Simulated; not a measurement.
Input

```yaml
crystal:
  lattice:
    - [6.7266136358, 0.0, 0.0]
    - [0.0, 6.7266136358, 0.0]
    - [0.0, 0.0, 6.7266136358]
  atoms:
    - { symbol: Yb, position: [1.0, 0.0, 1.0] }
    - { symbol: Yb, position: [0.5, 0.5, 0.5] }
    - { symbol: Yb, position: [0.25, 0.0, 0.5] }
    - { symbol: Yb, position: [0.75, 1.0, 0.5] }
    - { symbol: Yb, position: [0.5, 0.25, 1.0] }
    - { symbol: Yb, position: [0.5, 0.75, 1.0] }
    - { symbol: Yb, position: [0.0, 0.5, 0.25] }
    - { symbol: Yb, position: [0.0, 0.5, 0.75] }
hamiltonian:
  xc: blyp
  pseudopotentials:
    kind: paw
    paw:
      Yb: "pseudopotentials/Yb.paw"
basis:
  ecutwfc: 420
  fft_grid_basis: typed
kpoints:
  mp_grid: { grid: [5, 5, 5], shift: [0, 0, 0] }
magnetization:
  spin_polarized: false
scf:
  occupations: { method: fermi_dirac, width: 0.1 }
output:
  write_density: true
  write_potential: true
  elf: true
  volumetric_format: npy
```

Output

```
Engine: dft, aarch64-unknown-linux-gnu
Pseudopotentials: kind: paw
Pseudopotential: Yb, paw, valence charge 24, recommended cutoff 420 eV (normal) 
Functional definition: BLYP
  parameter beta = 0.0042
  parameter a = 0.04918
  parameter b = 0.132
  parameter c = 0.2533
  parameter d = 0.349
  exchange = b88_x(beta = beta)
  correlation = lyp_c(a = a, b = b, c = c, d = d)
Crystal: 8 atoms, lattice volume = 304.361 Å³
Basis set: ecut = 420 eV, 6031 PW (Γ), exchange–correlation on 90×90×90 points (8 copies of the dense FFT grid, shifted against one another)
Bands: 116, of which v1, the nominal top of the filled ones, is band 96 counted from 1 (95 counted from 0)
Symmetry: 48 space group operations
Space group: Pm-3n (ITA 223), of the structure as read, at distance tolerance 6.7e-5 Å
k-points: 10 of 125
Non-local potential: Yb, projectors of the file, l = 0: 3, l = 1: 2, l = 2: 2, l = 3: 3
PAW form: soft (Blöchl's): semilocal exchange-correlation on the pseudo side does not see the compensation charge
PAW frozen core: Yb, regenerated for the run's functional, and the local potential with it (the file was generated under x = pbe(κ = 0.804, μ = 0.2195149727645171), c = pbe(β = 0.06672455060314922))
PAW one-centre angular grid: Yb, 590 points (default); XC on 64 Gauss nodes
Initial density: superposition of atomic densities (neutral atoms: chi_scale 0, normalization atom), corrected by the library's trained network
Initial wavefunctions: pseudopotential atomic-orbital guess
Functional: x = b88, c = lyp
SCF iter   1: F=—  HF=-110546.550086 eV  |F-HF|=—  |Δ(HF+E_count)|=         —  Δρ=8.04e-3  dr2=1.99e-1  ethr=1.77e-3  ⟨swp⟩=6.3  Hψ=4644  notcnv=0
SCF iter   2: F=—  HF=-110546.517641 eV  |F-HF|=—  |Δ(HF+E_count)|=   3.24e-2  Δρ=4.49e-3  dr2=7.46e-2  ethr=1.04e-4  ⟨swp⟩=1.7  Hψ=1921  notcnv=0
SCF iter   3: F=—  HF=-110546.506467 eV  |F-HF|=—  |Δ(HF+E_count)|=   1.12e-2  Δρ=1.37e-3  dr2=9.90e-3  ethr=3.89e-5  ⟨swp⟩=1.6  Hψ=1412  notcnv=0
SCF iter   4: F=—  HF=-110546.508432 eV  |F-HF|=—  |Δ(HF+E_count)|=   1.97e-3  Δρ=5.01e-4  dr2=8.93e-4  ethr=5.16e-6  ⟨swp⟩=2.1  Hψ=2029  notcnv=0
SCF iter   5: F=—  HF=-110546.508875 eV  |F-HF|=—  |Δ(HF+E_count)|=   4.42e-4  Δρ=2.20e-4  dr2=1.71e-4  ethr=4.65e-7  ⟨swp⟩=2.0  Hψ=2134  notcnv=0
...
  k-point 1: bands = ["-41.3882", "-41.3817", "-41.3782", "-41.3769", "-41.3737", "-41.3604", "-41.3585", "-41.3585", "-14.0759", "-14.0631", "-14.0189", "-13.8863", "-13.8863", "-13.8683", "-13.8434", "-13.8434", "-13.8219", "-13.7225", "-13.7225", "-13.7180", "-13.7083", "-13.7083", "-13.7079", "-13.7007", "-13.7005", "-13.6826", "-13.6826", "-13.6773", "-13.6773", "-13.6567", "-13.6151", "-13.6151", "5.6118", "7.8767", "8.6113", "8.6209", "9.5330", "9.5330", "9.7769", "9.8247", "9.8355", "9.8386", "9.8386", "9.8390", "9.8424", "9.8434", "9.8434", "9.8451", "9.8646", "9.8646", "9.8663", "9.8847", "9.8945", "9.8980", "9.8980", "9.9026", "9.9026", "9.9042", "9.9063", "9.9079", "9.9130", "9.9130", "9.9197", "9.9227", "9.9266", "9.9290", "9.9290", "9.9310", "9.9364", "9.9364", "9.9401", "9.9500", "9.9558", "9.9558", "9.9603", "9.9604", "9.9604", "9.9604", "9.9691", "9.9737", "9.9737", "9.9781", "9.9782", "9.9800", "9.9800", "9.9823", "9.9837", "9.9841", "9.9841", "9.9952", "9.9983", "9.9983", "10.0243", "10.0243", "10.2706", "10.4789", "10.4789", "10.4979", "10.7372", "10.8162", "10.9325", "10.9325", "11.1715", "11.1715", "11.2322", "11.2826", "11.5372", "11.5454", "12.7312", "12.7355", "12.7550", "12.7550", "13.2075", "13.6355", "14.1146", "14.3268"]
  k-point 2: bands = ["-41.3858", "-41.3832", "-41.3776", "-41.3765", "-41.3708", "-41.3652", "-41.3585", "-41.3585", "-14.0758", "-14.0693", "-13.9156", "-13.8832", "-13.8832", "-13.8506", "-13.8506", "-13.8160", "-13.7970", "-13.7697", "-13.7406", "-13.7361", "-13.7351", "-13.7351", "-13.7126", "-13.7061", "-13.7018", "-13.7018", "-13.6761", "-13.6761", "-13.6722", "-13.6722", "-13.6165", "-13.6165", "6.1414", "6.9422", "8.8079", "8.8982", "9.4715", "9.4715", "9.7391", "9.7751", "9.8388", "9.8388", "9.8401", "9.8416", "9.8445", "9.8456", "9.8491", "9.8491", "9.8608", "9.8608", "9.8790", "9.8967", "9.8979", "9.8997", "9.8997", "9.9010", "9.9028", "9.9058", "9.9058", "9.9101", "9.9114", "9.9148", "9.9148", "9.9223", "9.9238", "9.9238", "9.9242", "9.9250", "9.9399", "9.9399", "9.9432", "9.9451", "9.9451", "9.9461", "9.9559", "9.9609", "9.9609", "9.9615", "9.9615", "9.9669", "9.9689", "9.9689", "9.9701", "9.9716", "9.9716", "9.9750", "9.9800", "9.9800", "9.9896", "9.9958", "9.9986", "9.9986", "10.0034", "10.0034", "10.2197", "10.3979", "10.4066", "10.4066", "10.9730", "11.0359", "11.0359", "11.0683", "11.2187", "11.2232", "11.2489", "11.4438", "11.4438", "11.5706", "12.7087", "12.7087", "12.7272", "12.7441", "13.5126", "13.8307", "13.8307", "13.8381"]
  k-point 9: bands = ["-41.3819", "-41.3817", "-41.3721", "-41.3719", "-41.3719", "-41.3658", "-41.3658", "-41.3653", "-13.9414", "-13.9414", "-13.9387", "-13.8523", "-13.8523", "-13.8448", "-13.8044", "-13.7935", "-13.7935", "-13.7806", "-13.7635", "-13.7552", "-13.7552", "-13.7473", "-13.7198", "-13.7198", "-13.7110", "-13.7110", "-13.7095", "-13.7025", "-13.7025", "-13.6973", "-13.6960", "-13.6960", "7.4438", "8.1023", "8.1408", "8.1408", "8.7040", "8.7334", "8.7334", "9.2108", "9.8500", "9.8500", "9.8506", "9.8506", "9.8603", "9.8603", "9.8615", "9.8728", "9.8748", "9.8781", "9.8781", "9.8788", "9.8846", "9.8890", "9.8890", "9.8910", "9.8910", "9.8922", "9.8977", "9.8977", "9.9010", "9.9015", "9.9055", "9.9055", "9.9088", "9.9088", "9.9103", "9.9121", "9.9143", "9.9143", "9.9317", "9.9352", "9.9392", "9.9392", "9.9419", "9.9453", "9.9453", "9.9524", "9.9534", "9.9537", "9.9537", "9.9622", "9.9622", "9.9635", "9.9801", "9.9801", "9.9838", "9.9838", "9.9889", "9.9889", "9.9893", "9.9894", "9.9902", "9.9902", "10.0006", "10.0050", "11.1498", "11.1498", "11.2006", "11.2006", "11.4069", "11.4069", "11.4340", "11.6710", "11.7452", "11.7452", "11.8236", "11.8425", "11.8909", "11.8909", "12.2119", "12.2119", "13.8171", "13.8171", "14.3840", "14.4395"]
```

Launched by

```sh
dft run input.yaml --threads 4 --pin off --max-ram 8192MiB --backend cpu --events-out ev --progress --plain --runs-dir out
```

On 4 threads of Arm Neoverse V1 (shared host) this took about 7.9 s of wall time and 30 s of CPU time, with 1 GiB at the peak.
